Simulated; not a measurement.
# Co started in the widest void in diamond, 65 atoms, charge +1

All numbers come from an electronic-structure code (PAW, plane waves, no spin–orbit coupling) at the single k point (¼, ¼, ¼) without its symmetry partners. The atoms were relaxed with PBEsol in a fixed cell; other functionals are single points on those atoms unless said otherwise. The valence top and gap of the host come from its small cell on a dense mesh, with the band extrema sought between the mesh points, lined up by the mean potential, PBEsol gap 4.03 eV. The charge correction uses an assumed dielectric constant of 5.7.

Cell: a = 7.108 Å, b = 7.108 Å, c = 7.108 Å, α = 90.00°, β = 90.00°, γ = 90.00°.

Nearest atoms after relaxation, from the placed atom (for vacancies from the middle of the vacant sites): C at 1.68 Å, C at 1.74 Å, C at 1.78 Å, C at 1.78 Å, C at 1.80 Å, C at 1.88 Å, C at 1.88 Å, C at 1.94 Å.

Chemical potentials μ are those of reference phases of the elements at zero temperature by the same functional (the usual solids, diamond for C, grey Sn, and the molecules H2, N2, O2, F2, Cl2, Br2 and S8).

```
functional  E(defect) − E(host) − Σ nμ + q·E_VBM (eV)  monopole (eV)  alignment (eV)  formation energy at E_F = VBM (eV)  moment (μB)                            wall time, shared host
    PBEsol                                      12.48           0.50            0.32                               13.30          2.0  2.4 min on 7 threads of Neoverse-V2 (relaxation)
```

Problem. How does the monopole term follow by hand for this cubic cell?

Solution. q²·α·e²/(4πε₀)/(2εL) with the Madelung constant α = 2.837 and e²/4πε₀ = 14.40 eV·Å: 1 × 2.837 × 14.40 / (2 × 5.7 × 7.108) = 0.50 eV.

One k point and a cell of this size can leave errors of several tenths of an eV in such numbers.
